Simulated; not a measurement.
Ta started on a Hf site in monoclinic HfO2, 96 atoms, charge +1 (first site at 0.639, 0.521, 0.604 in fractions of the cell)

All numbers come from an electronic-structure code (PAW, plane waves, no spin–orbit coupling) at the single k point (¼, ¼, ¼) without its symmetry partners. The atoms were relaxed with PBEsol in a fixed cell; other functionals are single points on those atoms unless said otherwise. The valence top and gap of the host come from its small cell on a dense mesh, with the band extrema sought between the mesh points, lined up by the mean potential, PBEsol gap 3.97 eV, HSE06 gap 5.67 eV. The charge correction uses an assumed dielectric constant of 18.

Relaxed structure:

```xyz
96
Lattice="10.1920 0.0000 -0.0281 0.0000 10.3531 0.0000 -1.7307 0.0000 10.3983" Properties=species:S:1:pos:R:3 pbc="T T T"
Hf    1.2319    0.2203    1.0781
Hf    0.3642    0.2330    6.2784
Hf    1.2289    5.3950    1.0815
Hf    0.3635    5.4021    6.2829
Hf    6.3257    0.2206    1.0717
Hf    5.4626    0.2232    6.2604
Hf    6.3244    5.3941    1.0680
Hf    3.4267    2.8063    1.5042
Hf    2.5660    2.8045    6.7186
Hf    3.4293    7.9829    1.5063
Hf    2.5457    7.9940    6.6983
Hf    8.5290    2.8038    1.4924
Hf    7.6579    2.8159    6.6856
Hf    8.5335    7.9881    1.4993
Hf    7.6721    8.0035    6.7012
Hf    2.9948    4.9577    4.0999
Hf    2.1290    4.9573    9.3105
Hf    2.9985   10.1288    4.1068
Hf    2.1323   10.1259    9.3044
Hf    8.1027    4.9457    4.0903
Hf    7.2279    4.9568    9.3015
Hf    8.0997   10.1371    4.0907
Hf    7.2256   10.1382    9.2960
Hf    0.8069    2.3649    3.6787
Hf   -0.0763    2.3699    8.8780
Hf    0.7987    7.5438    3.6795
Hf   -0.0695    7.5407    8.8832
Hf    5.8876    2.3707    3.6631
Hf    5.0150    2.3570    8.8680
Hf    5.8965    7.5548    3.6631
Hf    5.0342    7.5504    8.8837
Ta    5.4510    5.4190    6.2715
O     0.0698    1.7449    1.7769
O    -0.8049    1.7545    6.9696
O     0.0699    6.9198    1.7796
O    -0.8054    6.9180    6.9764
O     5.1552    1.7378    1.7684
O     4.2908    1.7413    6.9565
O     5.1501    6.8957    1.7868
O     4.3152    6.8522    6.9313
O     4.5981    4.3249    0.8087
O     3.8140    4.3540    6.0382
O     4.6032    9.4923    0.8020
O     3.7462    9.4831    6.0068
O     9.6858    4.3350    0.8002
O     8.8283    4.3266    5.9907
O     9.6889    9.5115    0.7987
O     8.8249    9.5203    6.0042
O     4.1621    3.4411    3.4172
O     3.2988    3.4396    8.6057
O     4.1646    8.5981    3.4158
O     3.3104    8.6012    8.5861
O     9.2655    3.4346    3.4018
O     8.3580    3.4255    8.5941
O     9.2627    8.6132    3.4017
O     8.3821    8.6008    8.6014
O    -0.3610    0.8465    4.3738
O    -1.2337    0.8426    9.5682
O    -0.3707    6.0261    4.3821
O    -1.2405    6.0204    9.5724
O     4.7309    0.8391    4.3598
O     3.8603    0.8465    9.5606
O     4.7559    6.0002    4.4231
O     3.8596    6.0331    9.5640
O     1.8625    3.9245    2.4930
O     0.9947    3.9274    7.6889
O     1.8684    9.0974    2.4903
O     1.0015    9.1031    7.6853
O     6.9630    3.9202    2.4775
O     6.0527    3.9861    7.6184
O     6.9562    9.0963    2.4793
O     6.0898    9.0978    7.6746
O     2.7991    1.3335    0.0902
O     1.9394    1.3354    5.2987
O     2.7924    6.5105    0.0984
O     1.9439    6.5078    5.2998
O     7.8898    1.3314    0.0849
O     7.0261    1.3549    5.2763
O     7.8957    6.5145    0.0841
O     6.9731    6.4799    5.3361
O     2.3683    1.2503    2.6973
O     1.5030    1.2638    7.8921
O     2.3737    6.4216    2.7049
O     1.5029    6.4338    7.8948
O     7.4608    1.2520    2.6834
O     6.5866    1.2670    7.8807
O     7.4620    6.4317    2.7042
O     6.5580    6.4065    7.8516
O     1.4813    3.8460    5.1029
O     0.5577    3.8394   10.2881
O     1.4310    9.0146    5.0969
O     0.5655    9.0159   10.2848
O     6.4877    3.8836    5.0919
O     5.6622    3.8361   10.2595
O     6.5409    9.0091    5.0762
O     5.6580    9.0129   10.2777
```

Chemical potentials μ are those of reference phases of the elements at zero temperature by the same functional (the usual solids, diamond for C, grey Sn, and the molecules H2, N2, O2, F2, Cl2, Br2 and S8).

```
functional  E(defect) − E(host) − Σ nμ + q·E_VBM (eV)  monopole (eV)  alignment (eV)  formation energy at E_F = VBM (eV)  moment (μB)              wall time, shared host
    PBEsol                                      -0.28           0.11           -0.10                               -0.27  0 (no spin)  6.8 s on NVIDIA GB200 (relaxation)
     HSE06                                      -1.22           0.11           -0.10                               -1.21  0 (no spin)                51 s on NVIDIA GB200
```

HSE06 one-electron levels near the gap (the ten most localised at most), from the host's valence top, not corrected for the charge's images:

```csv
level (eV),spin,filling,atoms sharing it,element of the atom with most weight
-0.14,both,2.00,22.7,O
-0.09,both,2.00,23.9,O
5.27,both,0.00,3.7,Ta
5.44,both,0.00,4.2,Ta
5.96,both,0.00,61.1,spread
```

All elements are taken at their own reference at once; growth conditions shift these energies, within the limits that competing phases set.

The runs had no spin; a d shell or close levels can favour a state with a moment.

One k point and a cell of this size can leave errors of several tenths of an eV in such numbers.
